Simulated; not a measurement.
**Be2ZnO3: start and end of a relaxation**

Recipe of this trial structure of Be2ZnO3: random cell by space group and Wyckoff sites (P-62m, No. 189). Its size is a rough estimate.

start.cif

```cif
data_structure
_symmetry_space_group_name_H-M 'P-62m'
_symmetry_Int_Tables_number 189
_cell_length_a 4.3242
_cell_length_b 4.3242
_cell_length_c 3.3672
_cell_angle_alpha 90.000
_cell_angle_beta 90.000
_cell_angle_gamma 120.000
_cell_volume 54.53
loop_
_atom_site_label
_atom_site_type_symbol
_atom_site_symmetry_multiplicity
_atom_site_Wyckoff_symbol
_atom_site_fract_x
_atom_site_fract_y
_atom_site_fract_z
_atom_site_occupancy
Be1 Be 2 d 0.33333 0.66667 0.50000 1
Zn1 Zn 1 b 0.00000 0.00000 0.50000 1
O1 O 3 g 0.52393 0.00000 0.50000 1
```

Theory: DFT PBE, scalar-relativistic, plane waves, PAW. Cutoff 420 eV, Gaussian smearing, Γ-centred meshes. Cell and atoms relax first on a coarse mesh and then on a converged one. In between, the cell is made exact in the group found at 0.06 Å. The steps can't lower the symmetry of their start. No spin polarisation.

end.cif

```cif
data_structure
_symmetry_space_group_name_H-M 'P-62m'
_symmetry_Int_Tables_number 189
_cell_length_a 4.9628
_cell_length_b 4.9628
_cell_length_c 4.5740
_cell_angle_alpha 90.000
_cell_angle_beta 90.000
_cell_angle_gamma 120.000
_cell_volume 97.56
loop_
_atom_site_label
_atom_site_type_symbol
_atom_site_symmetry_multiplicity
_atom_site_Wyckoff_symbol
_atom_site_fract_x
_atom_site_fract_y
_atom_site_fract_z
_atom_site_occupancy
Be1 Be 2 d 0.33333 0.66667 0.50000 1
Zn1 Zn 1 b 0.00000 0.00000 0.50000 1
O1 O 3 g 0.61878 0.00000 0.50000 1
```

The symmetry stays P-62m (No. 189). The volume per atom grows by 78.9 %, from 9.1 to 16.3 Å³. The shortest distance goes from 1.25 Å (Be–O) to 1.55 Å (Be–O). The ratio c/a of the conventional cell changes by a factor of 1.18. The energy falls by about 1.8 eV/atom (the start's value is from the coarse mesh).

* Volume per atom: 16.3 Å³
* Density: 2.2 g/cm³
* Energy over the elements: −2.143 eV/atom
* Gap on the 6×6×6 mesh of the 6-atom cell: 3.66 eV

The zero of energy is the elements' standard structures at the same level (O₂ as a molecule); no fitted shifts are applied.

The last run used Gaussian smearing of 0.02 eV. Weakly bound directions are ill-defined at this level, which has no dispersion term. Kohn–Sham gaps at this level usually fall short of measured ones. A structure relaxed within its symmetry needn't be a true minimum. In all, the 4 runs took 76 s on 1 thread of AMD EPYC 9R45 96-Core Processor (Zen 5) (shared host). Another cell of Be2ZnO3 relaxed alike, in Cc, lies 22 meV/atom lower, so this cell isn't the stable form at this level.
